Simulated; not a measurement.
The calculation used DFT PBE, scalar-relativistic, plane waves, PAW. Several structures of Ca2H3 were relaxed, and the powder pattern of one of them was computed from 10° to 70° in 2θ (λ = 1.5406 Å; lines under 1 % are left out).

Cu Kα1 powder pattern (kinematic, no thermal factors).
```csv
2θ (°),relative intensity
13.54,17
25.84,100
27.27,20
29.28,7
37.92,58
41.42,3
45.56,19
47.75,2
49.46,14
53.12,13
53.92,19
55.09,2
56.27,1
60.73,11
62.91,4
63.26,6
69.51,4
```

Task: Which structure gives it?
1. Space group Pn-3m (No. 224), cubic, a = 5.437 Å. Around Ca lie 6 H at 2.35 Å; H has 4 Ca at 2.35 Å and 4 H at 2.72 Å.
2. Space group P-3m1 (No. 164), trigonal, a = 3.778 Å, c = 5.864 Å. Around Ca lie 4 H at 2.24–2.32 Å and 3 H at 2.66 Å; H on a site of symmetry -3m has 6 Ca at 2.66 Å and 6 H at 2.98 Å; H on a site of symmetry 3m is surrounded by 4 Ca at 2.24–2.32 Å and 6 H at 2.83–2.98 Å.
3. Space group P6/mmm (No. 191), hexagonal, a = 3.979 Å, c = 6.535 Å. Around Ca lie 6 H at 2.42 Å and 1 Ca at 2.76 Å; H has 4 H at 1.99 Å and 4 Ca at 2.42 Å.

Result: 3. Its strongest line, at 2θ = 25.84°, has d = λ/(2 sin θ) = 3.446 Å and is the (1 0 0) reflection of the conventional P6/mmm cell with a = 3.979 Å, c = 6.535 Å. The others have their strongest lines at 28.4° (1); 31.3° (2).

The cells needn't be stable.
